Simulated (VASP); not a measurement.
CuI, 2 atoms in the cell. The typed cell holds 2 atoms: a = 3.653 Å, b = 3.653 Å, c = 3.653 Å, α = 90.00°, β = 90.00°, γ = 90.00°. The cell was built by a generator and needn't be a form met in nature. The cell isn't the ideal one: atoms moved at random, drawn with an rms of 0.05 Å.

- Program: VASP 6.6.1
- Task: single point
- Functional: PBE
- Potentials or basis: VASP PAW PBE potentials, release 64 (Cu, I)
- Cutoff: 520 eV
- k mesh: 7 × 7 × 7
- Occupations: fermi-dirac, width 0.05 eV
- Spin: no spin polarisation
- Further INCAR settings: ALGO = Normal; EDIFF = 1e-07; NBANDS = 16

Potentials or basis: VASP PAW PBE potentials, release 64 (Cu, I).

Run with:

```bash
$ cat potpaw_PBE.64/Cu/POTCAR potpaw_PBE.64/I/POTCAR > POTCAR
$ mpirun -np 1 vasp_std > vasp.out
```

Hardware: 1 thread of Intel(R) Xeon(R) Platinum 8259CL CPU @ 2.50GHz (Skylake/Cascade Lake), with other jobs on the host.

Question: How long does it take, and how much memory?

Answer: It took 87 s on 1 thread of Intel(R) Xeon(R) Platinum 8259CL CPU @ 2.50GHz (Skylake/Cascade Lake), on a shared host, peak memory 0.26 GiB. Counts: scf iterations 14, k points 172.
